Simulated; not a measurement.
These are results of DFT PBE, scalar-relativistic, plane waves, PAW, not measurements. Settings: cutoff 420 eV, Γ-centred meshes spaced at most about 0.3 Å⁻¹, and about 0.25 Å⁻¹ or finer for metals (2π included), Gaussian smearing. Spin is collinear in cells that carry moments; the others ran without spin or lost their moments.

Each guess is relaxed in cell and atoms at zero pressure, on a coarse mesh first where it starts far from rest and then on a converged one. The steps can't lower the symmetry of the start, but it can rise. Energies are static (0 K, no zero-point motion).

Two unrelaxed guesses for NbTe4Mo:

A.

```
CELL_PARAMETERS angstrom
3.72812 0.00000 0.00000
-1.86406 3.22865 0.00000
0.00000 0.00000 14.32596
ATOMIC_POSITIONS crystal
Nb 0.00000 0.00000 0.50000
Te 0.66667 0.33333 0.37282
Te 0.66667 0.33333 0.87282
Te 0.33333 0.66667 0.12718
Te 0.33333 0.66667 0.62718
Mo 0.00000 0.00000 0.00000
```

B.

```
CELL_PARAMETERS angstrom
2.72462 0.00000 0.00000
-1.36231 2.35959 0.00000
0.00000 0.00000 26.82206
ATOMIC_POSITIONS crystal
Nb 0.00000 0.00000 0.00000
Te 0.33333 0.66667 0.44893
Te 0.33333 0.66667 0.94893
Te 0.33333 0.66667 0.05107
Te 0.33333 0.66667 0.55107
Mo 0.00000 0.00000 0.50000
```

Task: Which guess leads to the lower structure, and by how much?

Result: B ends lower, by 90 meV/atom. A: P-3m1 at 28.7 Å³/atom → P-3m1 at 29.0 Å³/atom; B: P-6m2 at 28.7 Å³/atom → P-6m2 at 32.4 Å³/atom. Counting Te atoms around Mo and Nb (those within 1.25 times the shortest such distance or 1.15 times the sum of covalent radii, 1.27 where that leaves under three), the end of A and the end of B both have Nb 6, Mo 6. End of A. Conventional cell: a = 3.593 Å, c = 15.559 Å. Around Nb lie 6 Te at 2.81 Å; around Te on its first site lie 3 Nb at 2.81 Å; Mo has 6 Te at 2.76 Å; 1 more site not described. End of B. Conventional cell: a = 3.616 Å, c = 17.156 Å. Around Nb lie 6 Te at 2.81 Å; Te on its first site is surrounded by 3 Mo at 2.75 Å; Mo has 6 Te at 2.75 Å; 1 more site not described.

Ends held by symmetry can be saddle points. Neither end is the lowest form computed: that has Nb and Mo ordered on 2H molybdenite sites, space group P-6m2 (No. 187) and lies 6 meV/atom below the better end. Weakly bound directions are ill-defined at this level, which has no dispersion term (P-6m2, P-3m1), and this can change margins and order among such cells. Spin–orbit coupling, which can matter for Te, is left out. Another magnetic order may lie lower. Some structure types and database cells were kept out of the candidates from the start, so a known form may be missing.
